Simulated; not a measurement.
A free-standing 1T monolayer of GeBr2 at its r2SCAN geometry, run at 4 levels of theory. All values are calculated for a non-magnetic cell, which may be hypothetical.

The r2SCAN input:
```yaml
crystal:
  lattice:
    - [4.0263441673, 0.0, 0.0]
    - [-2.0131720836, 3.4869163333, 0.0]
    - [0.0, 0.0, 29.5157966224]
  atoms:
    - { symbol: Ge, position: [0.0, 0.0, 0.3049214668] }
    - { symbol: Br, position: [0.3333333333, 0.6666666667, 0.359300376] }
    - { symbol: Br, position: [0.6666666667, 0.3333333333, 0.2505425576] }
  periodic: [true, true, false]
kpoints:
  mp_grid: { grid: [12, 12, 1] }
  band_path:
    path:
      - [0.0, 0.0, 0.0]
      - [0.5, 0.0, 0.0]
      - [0.3333333333, 0.3333333333, 0.0]
      - [-0.130208, 0.260417, 0.0]
      - [0.05, 0.0, 0.0]
    npoints: 1
hamiltonian:
  xc: r2scan
scf:
  occupations: { method: fixed }
  n_extra_bands: 4
output:
  forces: true
  stress: true
  eigenvalues: true
```

Main results, then, where recorded, the levels near the gap in eV from the Fermi energy (columns number the bands from 0), one row a point of the path (Γ, M, K, K–Γ (0.61), Γ–M (0.10)):
```
Crystal: 3 atoms, lattice volume = 414.388 Å³
Symmetry: 12 space group operations
Space group: P-3m1 (ITA 164)
```
```
Basis set: ecut = 500 eV, 10613 PW (Γ)
k-points: 19 of 144
SCF converged after 6 iterations
Free energy (F): -9890.242426 eV
Fermi energy:    -6.760382 eV
--- Forces (eV/Å), atoms counted from 1 ---
  atom   1  Ge      0.00000      0.00000      0.00000
  atom   2  Br      0.00000      0.00000    -0.00449
  atom   3  Br      0.00000      0.00000      0.00449
--- 2D stress c σ (N/m, compression-positive) ---
       -0.030914       0.000000       0.000000
        0.000000      -0.030914       0.000000
        0.000000       0.000000       0.000000
  P = ½ c Tr σ = -0.0309 N/m
```
```tsv
band_10	band_11	band_12	band_13	band_14	band_15	band_16
-1.555	-1.405	-1.405	-0.492	2.677	3.779	3.779
-2.654	-1.653	-1.500	-0.690	3.667	4.595	4.910
-3.222	-1.721	-1.721	-0.076	4.504	4.504	5.057
-1.906	-1.615	-1.527	0.020	3.646	3.907	4.372
-1.624	-1.457	-1.370	-0.387	2.775	3.757	3.809
```

The r2SCAN gap is indirect, 2.66 eV (K–Γ (0.61 of the way from K) to Γ), below the direct gap of 3.16 eV at Γ–M (0.10 of the way from Γ).

Q: In the first input these blocks are replaced (the band path and keys that only write files left aside):
```yaml
kpoints:
  mp_grid: { grid: [6, 6, 1] }
hamiltonian:
  xc: hse06
```
What comes out?

A:
```
Basis set: ecut = 420 eV, 8115 PW (Γ)
k-points: 7 of 36
Exchange kernel: α = 0.2500, screened, ω = 0.2079 Å⁻¹, Wigner–Seitz truncation, v(0) = 1046.7925 eV·Å³, q-mesh 6×6×1
hybrid outer 1: dexx = +8.894e-3 eV, tail = 5.03e-5 eV
hybrid outer 2: dexx = +5.596e-7 eV, tail = 2.45e-8 eV, Δε = 1.72e-3 eV, ΔF = 6.37e-3 eV/Å
hybrid SCF converged: 2 outer / 12 inner (+2 warm-up)
Free energy (F): -9867.459632 eV
Fermi energy:    -7.122555 eV
--- Forces (eV/Å), atoms counted from 1 ---
  atom   1  Ge      0.00000      0.00000      0.00000
  atom   2  Br      0.00000      0.00000    -0.03859
  atom   3  Br      0.00000      0.00000      0.03859
--- 2D stress c σ (N/m, compression-positive) ---
        0.097981       0.000000       0.000000
        0.000000       0.097981       0.000000
        0.000000       0.000000       0.000000
  P = ½ c Tr σ = 0.0980 N/m
```
```tsv
band_10	band_11	band_12	band_13	band_14	band_15	band_16
-1.639	-1.507	-1.507	-0.503	3.164	4.409	4.409
-2.809	-1.767	-1.606	-0.730	4.200	5.247	5.525
-3.415	-1.837	-1.837	-0.078	5.098	5.098	5.733
-2.014	-1.725	-1.624	0.030	4.214	4.462	5.013
-1.717	-1.557	-1.465	-0.394	3.267	4.377	4.441
```
With HSE06 the valence top lies at K–Γ (0.61 of the way from K) and the conduction bottom at Γ, 3.13 eV higher; the smallest vertical gap, at Γ–M (0.10 of the way from Γ), is 3.66 eV. The mean stress, +0.1 N/m, is small, and the program warns that its thresholds are loose for a hybrid's stress.

HSE06+SOC. Against the first input these blocks differ (the band path and keys that only write files left aside):
```yaml
kpoints:
  mp_grid: { grid: [6, 6, 1] }
hamiltonian:
  xc: hse06
scf:
  occupations: { method: fixed }
  n_extra_bands: 8
magnetization:
  noncollinear: true
  spin_orbit: true
output:
  eigenvalues: true
```

```
Basis set: ecut = 420 eV, 8115 PW (Γ)
k-points: 7 of 36
Exchange kernel: α = 0.2500, screened, ω = 0.2079 Å⁻¹, Wigner–Seitz truncation, v(0) = 1046.7925 eV·Å³, q-mesh 6×6×1
hybrid outer 1: dexx = +9.136e-3 eV, tail = 5.22e-5 eV
hybrid outer 2: dexx = +4.837e-7 eV, tail = 1.32e-7 eV, Δε = 2.09e-3 eV
hybrid SCF converged: 2 outer / 10 inner (+5 warm-up)
Free energy (F): -9865.336585 eV
Fermi energy:    -7.104934 eV
```
```tsv
band_20	band_21	band_22	band_23	band_24	band_25	band_26	band_27	band_28	band_29	band_30	band_31	band_32	band_33
-1.618	-1.618	-1.477	-1.477	-1.340	-1.340	-0.479	-0.479	3.136	3.136	4.291	4.291	4.507	4.507
-2.688	-2.688	-1.941	-1.941	-1.512	-1.512	-0.706	-0.706	4.172	4.172	5.241	5.241	5.513	5.513
-3.440	-3.440	-1.901	-1.901	-1.794	-1.794	-0.083	-0.083	5.051	5.051	5.113	5.113	5.722	5.722
-2.108	-2.108	-1.732	-1.732	-1.559	-1.559	0.032	0.032	4.174	4.174	4.465	4.465	5.008	5.008
-1.674	-1.674	-1.507	-1.507	-1.371	-1.371	-0.374	-0.374	3.239	3.239	4.292	4.292	4.506	4.506
```

The HSE06+SOC gap is indirect, 3.10 eV (K–Γ (0.61 of the way from K) to Γ), below the direct gap of 3.61 eV at Γ–M (0.10 of the way from Γ).

Q: Another run on the same cell gave
```
Basis set: ecut = 420 eV, 8115 PW (Γ)
k-points: 7 of 36
hybrid outer 1: dexx = +6.792e-1 eV, tail = 1.24e-2 eV
hybrid outer 2: dexx = +5.930e-4 eV, tail = 9.86e-5 eV, Δε = 5.00e-2 eV, ΔF = 5.73e-2 eV/Å
hybrid outer 3: dexx = +4.899e-6 eV, tail = 2.74e-7 eV, Δε = 2.82e-3 eV, ΔF = 6.19e-4 eV/Å
hybrid outer 4: dexx = +1.881e-8 eV, tail = 3.48e-9 eV, Δε = 9.36e-5 eV, ΔF = 2.80e-4 eV/Å
hybrid SCF converged: 4 outer / 22 inner (+4 warm-up)
Free energy (F): -9745.317424 eV
Fermi energy:    -9.569598 eV
--- Forces (eV/Å), atoms counted from 1 ---
  atom   1  Ge      0.00000      0.00000      0.00000
  atom   2  Br      0.00000      0.00000      0.44425
  atom   3  Br      0.00000      0.00000    -0.44425
--- 2D stress c σ (N/m, compression-positive) ---
        3.221005       0.000000       0.000000
        0.000000       3.221005       0.000000
        0.000000       0.000000       0.000000
  P = ½ c Tr σ = 3.2210 N/m
```
```tsv
band_10	band_11	band_12	band_13	band_14	band_15	band_16
-2.399	-2.286	-2.286	-0.495	8.899	9.902	9.921
-3.800	-2.607	-2.412	-0.910	9.987	11.225	11.413
-4.517	-2.693	-2.693	-0.117	11.019	11.019	11.869
-2.829	-2.544	-2.424	0.051	10.032	10.107	10.546
-2.498	-2.327	-2.230	-0.388	9.007	9.912	9.952
```
Which level of theory and mesh gave it?

A: It is Hartree-Fock, judged by the exchange loop and the size of the gap (a near hybrid could fit too), on 6×6×1; the blocks that differ from the first input, but for the band path:
```yaml
kpoints:
  mp_grid: { grid: [6, 6, 1] }
hamiltonian:
  xc: hf
```
Hartree-Fock gives an indirect gap of 8.85 eV, from K–Γ (0.61 of the way from K) to Γ; the least direct gap is 9.39 eV at Γ. With the atoms held, the mean in-plane stress is +3.2 N/m (compression positive). (The program warns that its thresholds are loose for a hybrid's stress.)

Small level splittings and stresses of the hybrids carry the error of their coarser meshes.

Totals of different functionals, or with and without spin-orbit coupling, can't be compared.

Only the levels marked +SOC include spin-orbit coupling.

The meshes of the hybrids are coarse, so their gaps aren't converged to the digits shown.

For some runs the program warns that the potential is rough where the density is thin, which bears on empty states near the vacuum.

Cost: 7 timed runs behind this (inputs of 3 atoms) took 5.3 to 79 s of wall time each (median 45 s), on 2 threads of AMD EPYC 7R13 (Zen 3), plus one NVIDIA H100 GPU for 5 of the runs. For example: r2SCAN single point, 11 s on 2 threads; r2SCAN relaxation, 35 s on one NVIDIA H100 GPU, with 2 threads; HSE06 single point, 79 s on one NVIDIA H100 GPU, with 2 threads. The times give a sense of scale, and aren't a controlled comparison. The hosts were shared, so the times are rough. The program was a development build.
